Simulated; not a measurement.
**Zn started on a Mg site next to Mg started in the widest void in rocksalt MgO, 65 atoms, charge 0**

All numbers come from an electronic-structure code (PAW, plane waves, no spin–orbit coupling) at the single k point (¼, ¼, ¼) without its symmetry partners. The atoms were relaxed with PBEsol in a fixed cell; other functionals are single points on those atoms unless said otherwise. The valence top and gap of the host come from its small cell on a dense mesh, with the band extrema sought between the mesh points, lined up by the mean potential, PBEsol gap 4.62 eV, HSE06 gap 6.46 eV.

Cell: a = 8.429 Å, b = 8.429 Å, c = 8.429 Å, α = 90.00°, β = 90.00°, γ = 90.00°.

Nearest atoms after relaxation, from the placed atom (for vacancies from the middle of the vacant sites): O at 2.27 Å, O at 2.27 Å, O at 2.32 Å, O at 2.32 Å, O at 2.36 Å, O at 2.39 Å, Mg at 2.76 Å, Mg at 2.76 Å.

Chemical potentials μ are those of reference phases of the elements at zero temperature by the same functional (the usual solids, diamond for C, grey Sn, and the molecules H2, N2, O2, F2, Cl2, Br2 and S8).

```tsv
functional	E(defect) − E(host) − Σ nμ + q·E_VBM (eV)	monopole (eV)	alignment (eV)	formation energy at E_F = VBM (eV)	moment (μB)	wall time, shared host
PBEsol	12.62	0.00	0.00	12.62	0 (no spin)	19 s on NVIDIA H100 (relaxation)
HSE06	13.09	0.00	0.00	13.09	0 (no spin)	20 s on NVIDIA H100
```

HSE06 one-electron levels near the gap (the ten most localised at most), from the host's valence top:

| level (eV) | spin | filling | atoms sharing it | element of the atom with most weight |
| --- | --- | --- | --- | --- |
| 0.25 | both | 2.00 | 12.3 | O |
| 0.34 | both | 2.00 | 9.3 | O |
| 4.74 | both | 2.00 | 9.0 | Zn |

All elements are taken at their own reference at once; growth conditions shift these energies, within the limits that competing phases set.

One k point and a cell of this size can leave errors of several tenths of an eV in such numbers.
